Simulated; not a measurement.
**BeF2: start and end of a relaxation**

Recipe of this trial structure of BeF2: ordered vacancies on the anion sites of rhenium trioxide (Amm2, No. 38) (occupants of the shared sites, in ratio, F: 4, vacant: 2). Its size is a rough estimate.

start.cif

```cif
data_structure
_symmetry_space_group_name_H-M 'P 1'
_symmetry_Int_Tables_number 1
_cell_length_a 2.8372
_cell_length_b 4.0124
_cell_length_c 4.0124
_cell_angle_alpha 90.000
_cell_angle_beta 90.000
_cell_angle_gamma 90.000
_cell_volume 45.68
loop_
_atom_site_label
_atom_site_type_symbol
_atom_site_fract_x
_atom_site_fract_y
_atom_site_fract_z
_atom_site_occupancy
Be1 Be 0.00000 0.00000 0.00000 1
Be2 Be 0.00000 0.50000 0.50000 1
F1 F 0.50000 0.00000 0.00000 1
F2 F 0.00000 0.25000 0.75000 1
F3 F 0.00000 0.75000 0.25000 1
F4 F 0.00000 0.25000 0.25000 1
```

Level of theory: DFT PBE, scalar-relativistic, plane waves, PAW. Cutoff 420 eV, Gaussian smearing, Γ-centred meshes. Cell and atoms relax first on a coarse mesh and then on a converged one. In between, the cell is made exact in the group found at 0.06 Å. The steps can't lower the symmetry of their start. No spin polarisation.

end.cif

```cif
data_structure
_symmetry_space_group_name_H-M 'P 1'
_symmetry_Int_Tables_number 1
_cell_length_a 2.9780
_cell_length_b 4.9896
_cell_length_c 4.9896
_cell_angle_alpha 79.146
_cell_angle_beta 90.000
_cell_angle_gamma 90.000
_cell_volume 72.81
loop_
_atom_site_label
_atom_site_type_symbol
_atom_site_fract_x
_atom_site_fract_y
_atom_site_fract_z
_atom_site_occupancy
Be1 Be 0.00000 0.03779 0.03779 1
Be2 Be 0.00000 0.44117 0.44117 1
F1 F 0.50000 0.96085 0.96085 1
F2 F 0.00000 0.33126 0.73337 1
F3 F 0.00000 0.73337 0.33126 1
F4 F 0.00000 0.24557 0.24557 1
```

The symmetry stays Amm2 (No. 38). The volume per atom grows by 59.4 %, from 7.6 to 12.1 Å³. The shortest distance goes from 1.42 Å (Be–F) to 1.46 Å (Be–F). The energy falls by about 1.4 eV/atom (the start's value is from the coarse mesh).

For BeF2, the volume per atom is 12.14 Å³. The density is 2.14 g/cm³ and the energy over the elements is −3.005 eV/atom. The gap on the 8×6×6 mesh of the 6-atom cell is 6.93 eV.

The zero of energy is the elements' standard structures at the same level (F₂ as a molecule); no fitted shifts are applied. Whether it is stable depends on the other phases of the system, which aren't compared here.

The last run used Gaussian smearing of 0.02 eV. Kohn–Sham gaps at this level usually fall short of measured ones. A structure relaxed within its symmetry needn't be a true minimum. In all, the 3 runs took 2.5 min on 1 thread of Intel(R) Xeon(R) Processor @ 2.70GHz (shared host).
